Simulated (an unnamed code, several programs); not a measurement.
CSi as one 4-atom ordering (R-3m) on the diamond lattice, relaxed with r2SCAN in the unnamed code (plane waves, PAW): it is trigonal, R-3m (No. 166); conventional cell a = 3.083 Å, c = 15.964 Å, 10.95 Å³ an atom. C has 1 C at 1.62 Å and 3 Si at 1.90 Å; Si has 3 C at 1.90 Å and 1 Si at 2.38 Å. The cell was then scaled with its shape and fractional coordinates held, which makes it stiffer than a relaxed compression. The cell comes from a prototype generator: it can be a known phase or a hypothetical one. Spin polarisation is off.

```tsv
V (Å³/atom)	E (meV/atom)
10.295	28.39
10.623	6.75
10.952	0.00
11.609	23.25
```

Task: Pass a cubic E = c₀ + c₁u + c₂u² + c₃u³, with u = V − 10.870 Å³, through these points.

Result: c₀ = 0.39, c₁ = -9.810, c₂ = 62.156, c₃ = -9.5076 (meV and Å³).

Task: Where is the minimum, and what bulk modulus follows?

Result: dE/du = 0 at u = +0.080, so V₀ = 10.95 Å³. B = V₀ d²E/dV² = 10.95 × (2c₂ + 6c₃u) = 10.95 × 119.726 = 1311 meV/Å³, and 1 meV/Å³ is 0.16022 GPa: 210 GPa. A third-order Birch-Murnaghan fit to all five points gives 10.95 Å³ and 208 GPa.

Task: Predict the energy and the pressure at the withheld volume, 11.280 Å³.

Result: With u = +0.410: E ≈ 6.16 meV and P = −dE/dV ≈ -5.83 GPa. The run gives 6.09 meV and, from its stress, -5.80 GPa.

Time and hardware: 5 of the runs behind this (r2SCAN single point; inputs of 4 atoms) took 3.1 to 3.2 s of wall time each (median 3.2 s), on 2 threads of Arm Neoverse V1. Launch command: `dft run input.yaml --threads 2 --pin off --max-ram 2764MiB --backend cpu --events-out ev --progress --plain --runs-dir out`. The hosts were shared, and the unnamed code was a development build.
